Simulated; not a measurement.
**Thickness series of a Ni/hBN/Co junction**

Wanted: T(E), the conductance and its decay constant for Ni/hBN/Co. The lower electrode is Ni fcc(111), the upper one Co hcp(0001); the barrier is hBN sheets (three sheets in the relaxed core). In the first transport cell, after relaxation, the nearest pair of electrode and barrier is Ni–B at 3.49 Å, at a slant, too long for a bond, at the lower face and Co–B at 3.53 Å, at a slant, too long for a bond, at the upper one. A gap without bonds adds to the barrier. All share a net of side 2.51 Å, which strains the lower electrode by +0.8 %, the upper one by +0.8 % and the barrier by +0.0 %, against typed lattice constants near PBE's. The first steps treat the bulk electrodes alone.

Calculated with an electronic-structure code; PBE+D3(BJ) DFT, plane waves, PAW files, in the first sound run; inputs show where later runs differ.

## 1. Set-up

The structure is trigonal, space group R-3m (No. 166). Conventional cell: a = 2.510 Å, b = 2.510 Å, c = 6.061 Å, α = 90.00°, β = 90.00°, γ = 120.00°. Ni has 12 Ni at 2.49 to 2.51 Å nearest.

## 2. Layer spacing of the electrode, 3 atoms, electrode Ni fcc(111)

The electrode is held to the junction's net and relaxed along the normal; its spacing is used for the ideal lead layers.

File input.yaml:

```yaml
crystal:
  lattice:
    - [2.51, 0.0, 0.0]
    - [-1.255, 2.1737237635, 0.0]
    - [0.0, 0.0, 6.0608385544]
  atoms:
    - { symbol: Ni, position: [0.0, 0.0, 0.0], spin: 0.7 }
    - { symbol: Ni, position: [0.3333333333, 0.6666666667, 0.3333333333], spin: 0.7 }
    - { symbol: Ni, position: [0.6666666667, 0.3333333333, 0.6666666667], spin: 0.7 }
magnetization:
  spin_polarized: true
kpoints:
  mp_grid: { grid: [18, 18, 5] }
scf:
  occupations: { method: fermi_dirac, width: 0.1 }
  max_iter: 150
hamiltonian:
  xc: pbe
  dispersion: d3bj
relax:
  f_tol: 0.01
  max_steps: 40
  cell: { fix: [a, b, angles] }
```

On the command line:

```bash
$ dft run input.yaml --threads 4 --pin off --max-ram 12288MiB --backend cpu --events-out ev --progress --plain --runs-dir out
```

Numbers of over 12 decimals in the logs are rounded to 6 here.

Output:

```text
Engine: dft, aarch64-unknown-linux-gnu
Pseudopotentials: kind: paw
Pseudopotential: Ni, paw, valence charge 18, recommended cutoff 420 eV (normal), Ni.paw
Functional definition: PBE
  parameter kappa = 0.804
  parameter beta = 0.066725
  exchange = pbe_x(kappa = kappa, mu = beta*pi^2/3)
  correlation = pbe_c(beta = beta)
Crystal: 3 atoms, lattice volume = 33.068 Å³
Basis set: ecut = 420 eV, 639 PW (Γ), exchange–correlation on 36×36×90 points (8 copies of the dense FFT grid, shifted against one another)
Bands: 34, of which v1, the nominal top of the filled ones, is band 27 counted from 1 (26 counted from 0)
Symmetry: 36 space group operations
Space group: R-3m (ITA 166), of the structure as read, at distance tolerance 3.2e-5 Å
Magnetic group: BNS 166.97 (UNI 1327), of the structure as read, at distance tolerance 3.2e-5 Å
k-points: 165 of 1620
Non-local potential: Ni, projectors of the file, l = 0: 3, l = 1: 2, l = 2: 3, l = 3: 1
PAW form: soft (Blöchl's): semilocal exchange-correlation on the pseudo side does not see the compensation charge
PAW one-centre angular grid: Ni, 590 points (default); XC on 64 Gauss nodes
Initial density: superposition of atomic densities (chi_scale 0.1, normalization cell)
Starting moments: Σ|m| = 2.1 μB on 3 of 3 sites
Initial wavefunctions: pseudopotential atomic-orbital guess
Functional: x = pbe(κ = 0.804, μ = 0.219515), c = pbe(β = 0.066725)
iter 1 solved again at ethr=2.45e-3 eV; its pass at ethr=3.10e-3 eV (dr2=1.32e0 eV) is discarded
SCF iter   1: F=—  HF=-17518.193220 eV  |F-HF|=—  |Δ(HF+E_count)|=         —  Δρ=6.43e-2 (↑1.75e-2 ↓6.43e-2)  dr2=1.32e0  dr2_m=1.76e-1  M=2.186 μB ∫|m|=2.306 μB  β_m=0.30  ethr=2.45e-3  ⟨swp⟩=1.0  Hψ=49841  notcnv=0
Mixer restart at iter 1: flushing history
preconditioner: auto → Kerker (q_TF=auto, 2.961 Å⁻¹)  [metal: Δε(μ)=0.002 eV  Ē_g=8.812 eV  σ=0.100 eV  W_gap=0.01  n_scr=10 (ndim 8)  ℏωp=35.4 eV  f_vac=0.000  D(μ)=5.28/eV (n_scr^D=82)]
spin=Collinear: Kerker preconditioning applied to the charge; magnetization (m = ρ↑ − ρ↓) channel mixes plain (no charge-response kernel on spin).
SCF iter   2: F=—  HF=-17518.132587 eV  |F-HF|=—  |Δ(HF+E_count)|=   6.06e-2  Δρ=2.55e-2 (↑2.55e-2 ↓1.58e-2)  dr2=4.04e-2  dr2_m=9.28e-2  M=2.151 μB ∫|m|=2.307 μB  β_m=0.31  ethr=2.45e-3  ⟨swp⟩=2.0  Hψ=17328  notcnv=0
SCF iter   3: F=—  HF=-17519.065820 eV  |F-HF|=—  |Δ(HF+E_count)|=         —  Δρ=2.63e-2 (↑2.63e-2 ↓9.53e-3)  dr2=7.04e-2  dr2_m=6.98e-2  M=2.178 μB ∫|m|=2.369 μB  β_m=0.31  ethr=7.48e-5  ⟨swp⟩=2.0  Hψ=20523  notcnv=0  defer=160
Mixer restart at iter 3: flushing history
SCF iter   4: F=—  HF=-17519.685542 eV  |F-HF|=—  |Δ(HF+E_count)|=   6.20e-1  Δρ=1.84e-2 (↑1.84e-2 ↓6.96e-3)  dr2=7.80e-2  dr2_m=1.79e-2  M=2.104 μB ∫|m|=2.316 μB  β_m=0.66  ethr=7.48e-5  ⟨swp⟩=2.1  Hψ=18402  notcnv=0  defer=161
SCF iter   5: F=—  HF=-17520.532648 eV  |F-HF|=—  |Δ(HF+E_count)|=   8.47e-1  Δρ=1.10e-2 (↑4.10e-3 ↓1.10e-2)  dr2=4.95e-2  dr2_m=6.01e-3  M=1.939 μB ∫|m|=2.194 μB  β_m=0.83  ethr=7.48e-5  ⟨swp⟩=2.1  Hψ=22405  notcnv=0  defer=180
SCF iter   6: F=—  HF=-17520.602647 eV  |F-HF|=—  |Δ(HF+E_count)|=   7.00e-2  Δρ=5.76e-3 (↑2.02e-3 ↓5.76e-3)  dr2=1.31e-2  dr2_m=1.50e-3  M=1.896 μB ∫|m|=2.161 μB  β_m=0.85  ethr=7.48e-5  ⟨swp⟩=1.8  Hψ=15321  notcnv=0  defer=180
SCF iter   7: F=—  HF=-17520.611984 eV  |F-HF|=—  |Δ(HF+E_count)|=   9.34e-3  Δρ=3.14e-3 (↑2.72e-3 ↓3.14e-3)  dr2=5.12e-3  dr2_m=1.84e-5  M=1.887 μB ∫|m|=2.155 μB  β_m=0.65  ethr=2.43e-5  ⟨swp⟩=2.1  Hψ=18740  notcnv=0  defer=214
SCF iter   8: F=—  HF=-17520.610096 eV  |F-HF|=—  |Δ(HF+E_count)|=   1.89e-3  Δρ=7.95e-4 (↑7.95e-4 ↓5.93e-4)  dr2=2.18e-4  dr2_m=5.65e-6  M=1.884 μB ∫|m|=2.152 μB  β_m=0.82  ethr=9.48e-6  ⟨swp⟩=2.1  Hψ=15255  notcnv=0  defer=214
SCF iter   9: F=—  HF=-17520.610023 eV  |F-HF|=—  |Δ(HF+E_count)|=   7.27e-5  Δρ=3.64e-4 (↑3.00e-4 ↓3.64e-4)  dr2=6.74e-5  dr2_m=4.30e-7  M=1.881 μB ∫|m|=2.150 μB  β_m=0.81  ethr=4.03e-7  ⟨swp⟩=2.4  Hψ=18414  notcnv=0  defer=214
SCF iter  10: F=—  HF=-17520.609998 eV  |F-HF|=—  |Δ(HF+E_count)|=   2.56e-5  Δρ=7.01e-5 (↑4.98e-5 ↓7.01e-5)  dr2=2.49e-6  dr2_m=3.81e-8  M=1.881 μB ∫|m|=2.149 μB  β_m=0.90  ethr=1.25e-7  ⟨swp⟩=2.0  Hψ=15249  notcnv=0  defer=214
SCF iter  11: F=—  HF=-17520.609997 eV  |F-HF|=—  |Δ(HF+E_count)|=   7.28e-7  Δρ=3.89e-6 (↑2.05e-6 ↓3.89e-6)  dr2=5.28e-9  dr2_m=8.83e-10  M=1.881 μB ∫|m|=2.149 μB  β_m=0.95  ethr=4.60e-9  ⟨swp⟩=2.0  Hψ=15773  notcnv=0  defer=214
SCF iter  12: F=-17520.609997 eV  HF=-17520.609997 eV  |F-HF|=3.50e-9  |Δ(HF+E_count)|=   1.23e-8  Δρ=3.32e-6 (↑1.65e-6 ↓3.32e-6)  dr2=4.54e-9  dr2_m=2.54e-10  M=1.881 μB ∫|m|=2.149 μB  ethr=9.78e-12  ⟨swp⟩=2.0  Hψ=36949  notcnv=0
SCF 1 converged in 12 iterations: F = -17520.609997 eV  dr2 = 4.54e-9
  greatest PAW one-centre occupation: 1.001 electrons in one spin orbital (limit 2), on the Ni atom at site 2 (counted from 0), in its partial waves of l = 1
relax step   1: F+E_penalty+E_count = -17520.60999684 eV  Δ(F+E_penalty+E_count) = +0.000e0 eV  max|allowed force component| = 1.901e-27 eV/Å  Δτ_max = 0.0000 Å  P = -8.672 GPa  Ω = 33.068 Å³  fix = [a, b, alpha, beta, gamma]  reactions: a -9.892, b -9.892 GPa  (12 SCF iters, dr2 threshold 1.00e-7 eV, accepted)
Crystal: 3 atoms, lattice volume = 32.818 Å³
Initial density: handed on by an earlier stage of this run
Starting moments: Σ|m| = 2.1 μB on 3 of 3 sites; this step starts from the density that it was given
Initial wavefunctions: those handed on with the density
iter 1 solved again at ethr=2.29e-6 eV; its pass at ethr=3.10e-3 eV (dr2=1.24e-3 eV) is discarded
SCF iter   1: F=—  HF=-17520.617882 eV  |F-HF|=—  |Δ(HF+E_count)|=         —  Δρ=1.39e-3 (↑1.17e-3 ↓1.39e-3)  dr2=1.19e-3  dr2_m=1.59e-5  M=1.881 μB ∫|m|=2.147 μB  β_m=0.65  ethr=2.29e-6  ⟨swp⟩=2.0  Hψ=50680  notcnv=0
preconditioner: auto → none  [metal: Δε(μ)=0.003 eV  Ē_g=9.488 eV  σ=0.100 eV  W_gap=0.01  n_scr=2 (ndim 8)  ℏωp=35.5 eV  f_vac=0.000  D(μ)=4.95/eV (n_scr^D=80)]
SCF iter   2: F=—  HF=-17520.618306 eV  |F-HF|=—  |Δ(HF+E_count)|=   4.24e-4  Δρ=2.08e-3 (↑1.78e-3 ↓2.08e-3)  dr2=2.51e-3  dr2_m=1.07e-5  M=1.877 μB ∫|m|=2.143 μB  β_m=0.28  ethr=2.20e-6  ⟨swp⟩=2.0  Hψ=19915  notcnv=0  recentre
SCF iter   3: F=—  HF=-17520.617498 eV  |F-HF|=—  |Δ(HF+E_count)|=   8.08e-4  Δρ=3.61e-4 (↑1.54e-4 ↓3.61e-4)  dr2=1.66e-5  dr2_m=7.88e-6  M=1.879 μB ∫|m|=2.144 μB  β_m=0.54  ethr=2.20e-6  ⟨swp⟩=2.7  Hψ=20728  notcnv=0
[...]
SCF iter   5: F=—  HF=-17520.621113 eV  |F-HF|=—  |Δ(HF+E_count)|=   8.39e-5  Δρ=3.16e-4 (↑7.99e-5 ↓3.16e-4)  dr2=2.64e-5  dr2_m=4.78e-6  M=1.865 μB ∫|m|=2.127 μB  β_m=0.77  ethr=3.73e-8  ⟨swp⟩=1.6  Hψ=12933  notcnv=0
SCF iter   6: F=—  HF=-17520.621157 eV  |F-HF|=—  |Δ(HF+E_count)|=   4.44e-5  Δρ=8.68e-5 (↑2.20e-5 ↓8.68e-5)  dr2=5.04e-7  dr2_m=5.75e-7  M=1.863 μB ∫|m|=2.124 μB  β_m=0.89  ethr=3.73e-8  ⟨swp⟩=2.0  Hψ=18664  notcnv=0
SCF iter   7: F=—  HF=-17520.621158 eV  |F-HF|=—  |Δ(HF+E_count)|=   7.50e-8  Δρ=2.98e-5 (↑1.74e-5 ↓2.98e-5)  dr2=3.61e-7  dr2_m=1.98e-8  M=1.863 μB ∫|m|=2.123 μB  β_m=0.94  ethr=9.33e-10  ⟨swp⟩=2.0  Hψ=20472  notcnv=0
SCF iter   8: F=—  HF=-17520.621158 eV  |F-HF|=—  |Δ(HF+E_count)|=   3.40e-7  Δρ=6.43e-6 (↑2.80e-6 ↓6.43e-6)  dr2=1.42e-8  dr2_m=1.40e-9  M=1.863 μB ∫|m|=2.124 μB  β_m=0.97  ethr=6.68e-10  ⟨swp⟩=2.0  Hψ=16138  notcnv=0
SCF iter   9: F=-17520.621158 eV  HF=-17520.621158 eV  |F-HF|=3.53e-9  |Δ(HF+E_count)|=   2.09e-8  Δρ=3.22e-6 (↑1.57e-6 ↓3.22e-6)  dr2=4.17e-9  dr2_m=2.34e-10  M=1.863 μB ∫|m|=2.124 μB  ethr=2.63e-11  ⟨swp⟩=2.0  Hψ=34611  notcnv=0
SCF 3 converged in 9 iterations: F = -17520.621158 eV  dr2 = 4.17e-9
relax step   3: F+E_penalty+E_count = -17520.62115787 eV  Δ(F+E_penalty+E_count) = -3.449e-3 eV  max|allowed force component| = 8.399e-27 eV/Å  Δτ_max = 0.0000 Å  P = -5.387 GPa  Ω = 32.495 Å³  energy of the carried Pulay correction = +2.057e-4 eV  fix = [a, b, alpha, beta, gamma]  reactions: a -8.209, b -8.209 GPa  (9 SCF iters, dr2 threshold 3.00e-7 eV, accepted)
[...]
relax step   4: F+E_penalty+E_count = -17520.62116719 eV  Δ(F+E_penalty+E_count) = -9.321e-6 eV  max|allowed force component| = 1.881e-27 eV/Å  Δτ_max = 0.0000 Å  P = -5.517 GPa  Ω = 32.516 Å³  energy of the carried Pulay correction = +1.981e-4 eV  fix = [a, b, alpha, beta, gamma]  reactions: a -8.277, b -8.277 GPa  (6 SCF iters, dr2 threshold 1.65e-7 eV, accepted)
Basis set: ecut = 420 eV, 625 PW (Γ), exchange–correlation on 36×36×80 points (8 copies of the dense FFT grid, shifted against one another)
Initial wavefunctions: pseudopotential atomic-orbital guess (no wavefunctions were taken with the density)
iter 1 solved again at ethr=2.22e-9 eV; its pass at ethr=3.10e-3 eV (dr2=1.20e-6 eV) is discarded
SCF iter   1: F=—  HF=-17520.620930 eV  |F-HF|=—  |Δ(HF+E_count)|=         —  Δρ=5.41e-5 (↑2.17e-5 ↓5.41e-5)  dr2=9.53e-7  dr2_m=9.73e-8  M=1.864 μB ∫|m|=2.125 μB  β_m=0.65  ethr=2.22e-9  ⟨swp⟩=4.2  Hψ=75819  notcnv=0
preconditioner: auto → none  [metal: Δε(μ)=0.002 eV  Ē_g=9.569 eV  σ=0.100 eV  W_gap=0.00  n_scr=2 (ndim 8)  ℏωp=35.7 eV  f_vac=0.000  D(μ)=4.90/eV (n_scr^D=80)]
SCF iter   2: F=—  HF=-17520.620930 eV  |F-HF|=—  |Δ(HF+E_count)|=   5.66e-7  Δρ=2.00e-5 (↑2.00e-5 ↓1.75e-5)  dr2=2.11e-7  dr2_m=2.46e-9  M=1.864 μB ∫|m|=2.125 μB  β_m=0.48  ethr=1.77e-9  ⟨swp⟩=2.0  Hψ=14225  notcnv=0
SCF iter   3: F=—  HF=-17520.620930 eV  |F-HF|=—  |Δ(HF+E_count)|=   1.83e-7  Δρ=1.81e-5 (↑1.78e-5 ↓1.81e-5)  dr2=2.05e-7  dr2_m=1.01e-9  M=1.864 μB ∫|m|=2.125 μB  β_m=0.40  ethr=3.90e-10  ⟨swp⟩=2.0  Hψ=20427  notcnv=0
SCF iter   4: F=—  HF=-17520.620930 eV  |F-HF|=—  |Δ(HF+E_count)|=   1.33e-8  Δρ=8.02e-6 (↑2.12e-6 ↓8.02e-6)  dr2=1.30e-8  dr2_m=4.64e-9  M=1.864 μB ∫|m|=2.125 μB  β_m=0.70  ethr=3.80e-10  ⟨swp⟩=2.0  Hψ=15131  notcnv=0
SCF iter   5: F=—  HF=-17520.620930 eV  |F-HF|=—  |Δ(HF+E_count)|=   1.70e-7  Δρ=5.67e-6 (↑1.07e-6 ↓5.67e-6)  dr2=5.45e-9  dr2_m=2.97e-9  M=1.863 μB ∫|m|=2.125 μB  β_m=0.85  ethr=2.41e-11  ⟨swp⟩=2.0  Hψ=18795  notcnv=0
SCF iter   6: F=—  HF=-17520.620930 eV  |F-HF|=—  |Δ(HF+E_count)|=   3.33e-8  Δρ=5.88e-7 (↑3.00e-7 ↓5.88e-7)  dr2=3.59e-11  dr2_m=4.46e-11  M=1.863 μB ∫|m|=2.125 μB  β_m=0.89  ethr=1.01e-11  ⟨swp⟩=2.0  Hψ=19893  notcnv=0
SCF iter   7: F=—  HF=-17520.620930 eV  |F-HF|=—  |Δ(HF+E_count)|=  1.02e-10  Δρ=4.64e-7 (↑1.82e-7 ↓4.64e-7)  dr2=7.67e-11  dr2_m=7.32e-12  M=1.863 μB ∫|m|=2.125 μB  β_m=0.94  ethr=1.00e-12  ⟨swp⟩=2.0  Hψ=15770  notcnv=0
SCF iter   8: F=—  HF=-17520.620930 eV  |F-HF|=—  |Δ(HF+E_count)|=  1.42e-10  Δρ=1.80e-7 (↑8.19e-8 ↓1.80e-7)  dr2=1.28e-11  dr2_m=8.64e-13  M=1.863 μB ∫|m|=2.125 μB  β_m=0.94  ethr=1.00e-12  ⟨swp⟩=1.3  Hψ=12042  notcnv=0
SCF iter   9: F=-17520.620930 eV  HF=-17520.620930 eV  |F-HF|=7.28e-12  |Δ(HF+E_count)|=  2.18e-11  Δρ=1.17e-7 (↑5.54e-8 ↓1.17e-7)  dr2=5.70e-12  dr2_m=3.22e-13  M=1.863 μB ∫|m|=2.125 μB  ethr=1.00e-12  ⟨swp⟩=4.0  Hψ=47830  notcnv=0
SCF 5 converged in 9 iterations: F = -17520.620930 eV  dr2 = 5.70e-12
relax step   5: F+E_penalty+E_count = -17520.62093025 eV  Δ(F+E_penalty+E_count) = +2.369e-4 eV  max|allowed force component| = 5.684e-28 eV/Å  Δτ_max = 0.0000 Å  P = -5.502 GPa  Ω = 32.516 Å³  fix = [a, b, alpha, beta, gamma]  reactions: a -8.269, b -8.269 GPa  stress off target by 3.00e-2 GPa on what of the cell is left free  SCF on the basis re-selected at this cell (its energy is not comparable with the rows above)  (9 SCF iters)
basis re-selected at this cell: Δ(F+E_penalty+E_count) = +2.369e-4 eV, ΔP = +0.015 GPa vs the last step (what re-selecting the basis moved, of the pressure what is left beyond the Pulay correction that the steps carried, after the strain that the cell walked since its last selection, with what the two solves' SCF thresholds leave and, on support functions, any second-order correction that the steps lacked; it is no measure of the basis error at this ecutwfc). The dense FFT grid was sized anew with the basis: this SCF ran on 18×18×40 points, the steps before it on 18×18×45, so part of this shift can come from that change (see relax.cell in the input reference). [rest of the remark cut]
SCF converged after 9 iterations
Magnetization: 1.8634 μB (27.9317 up, 26.0683 down)
Absolute magnetization: 2.1270 μB (∫|ρ↑−ρ↓|, with the PAW one-centre terms)
Spin contamination: 0.0202 ħ² per cell (⟨S²⟩ above its minimum at these occupations)
Per-site moments (μB) at R_I (Å): [(0.659386, 1.014321), (0.659386, 1.014321), (0.659386, 1.014321)]
Free energy (F): -17520.620930 eV
Harris-Foulkes:  -17520.620930 eV  (|F-HF|=7.28e-12)
Internal energy: -17520.461921 eV  (E = F + TS)
E sigma→0 (E₀):  -17520.541426 eV
Entropy (-TS):   -0.159009 eV (-53.003 meV/atom)
Fermi energy:    18.261318 eV
--- Per-component energies (eV) ---
  E_band       = -848.379569
  E_kinetic    = 846.628232
  E_local      = -10295.025788  (includes V_loc(G=0)·N_el)
  E_nonlocal   = 1906.694511
  E_hartree    = 4298.270226
  E_xc         = -254.521160
  E_vxc        = -328.214277  (∫ρ·V_xc dr)
  E_paw        = -4888.860361  (= ΣΔE_a)
  E_vpaw       = -1575.004531  (= ΣTr[D̂ρ^β])
  E_aug_tail   = 0.001515  (compensation charges beyond the density's cutoff)
  E_ewald      = -9132.254967
  E_disp       = -1.394130  (pairwise vdW)
  E_smearing   = -0.159009  (= −TS)
  E_closure    = 0.000000  (closes the sum)
  Σ components = -17520.620930   (vs F -17520.620930, Δ=0.00e0)
--- Forces (eV/Å), atoms counted from 1 ---
  atom   1  Ni     0.00000000     0.00000000     0.00000000
  atom   2  Ni     0.00000000     0.00000000     0.00000000
  atom   3  Ni     0.00000000    -0.00000000     0.00000000
  max |Σ_I F_I| component: 8.53e-28 eV/Å
--- Stress (GPa, compression-positive) ---
       -8.268559      -0.000000      -0.000000
       -0.000000      -8.268559       0.000000
       -0.000000       0.000000       0.029959
  P = ⅓ Tr σ = -5.5024 GPa (-55.024 kbar)
--- Relaxed structure (4 steps of the walk, 4 accepted, 1 SCFs on fresh bases) ---
  F+E_penalty+E_count = -17520.62093025 eV   max|allowed force component| = 5.684e-28 eV/Å   (the final SCF, on the basis selected at the relaxed cell)
  cell:  # Å, volume = 32.5164 Å³
    - [2.510000, 0, 0]
    - [-1.255000, 2.173724, 0]
    - [0, 0, 5.959705]
  atoms:
    - { symbol: Ni, position: [0, 0, 0] }
    - { symbol: Ni, position: [0.333333, 0.666667, 0.333333] }
    - { symbol: Ni, position: [0.666667, 0.333333, 0.666667] }
```

It took 32 s on 4 threads of Arm Neoverse V1, shared host; peak memory 0.57 GiB; 1.9 min of CPU time.

Step by step:

```
step  energy less that of the first step (eV)  largest force component (eV/Å)  pressure (GPa)  volume (Å³)
   1                                   0.0000                          0.0000           -8.67        33.07
   2                                  -0.0077                          0.0000           -7.30        32.82
   3                                  -0.0112                          0.0000           -5.39        32.50
   4                                  -0.0112                          0.0000           -5.52        32.52
  5*                                  -0.0109                          0.0000           -5.50        32.52
```

Relaxation steps marked * repeat the geometry before them on a plane-wave basis chosen anew for their cell, so energy and pressure can jump there.

Forces are held to the 36 operations that the run works with; a distortion that breaks them can't arise in this run.

```
conventional cell, symmetrised  before  after  change
                         a (Å)   2.510  2.510  +0.0 %
                         b (Å)   2.510  2.510  +0.0 %
                         c (Å)   6.061  5.960  -1.7 %
              volume (Å³/atom)   11.02  10.84  -1.7 %
```

Final coordinates:

```xyz
3
Lattice="2.5100 0.0000 0.0000 -1.2550 2.1737 0.0000 0.0000 0.0000 5.9597" Properties=species:S:1:pos:R:3 pbc="T T T"
Ni    0.0000    0.0000    0.0000
Ni    0.0000    1.4491    1.9866
Ni    1.2550    0.7246    3.9731
```

This step gave:

```
free energy            : -17520.6209 eV
Fermi energy           : 18.26 eV
magnetization          : 1.863 μB
absolute magnetization : 2.127 μB
pressure               : -5.502 GPa
```

(Continued in part 2 of 8.)

[Logs are printed without paths, hosts, clocks, repeated set-up lines and the standing remarks that a program may print on its own settings, such as how far it seeks lower states.]

[Hosts, paths, dates, database ids (printed as entryN), source tags and the programs' standing remarks are cut or masked in the printed files.]
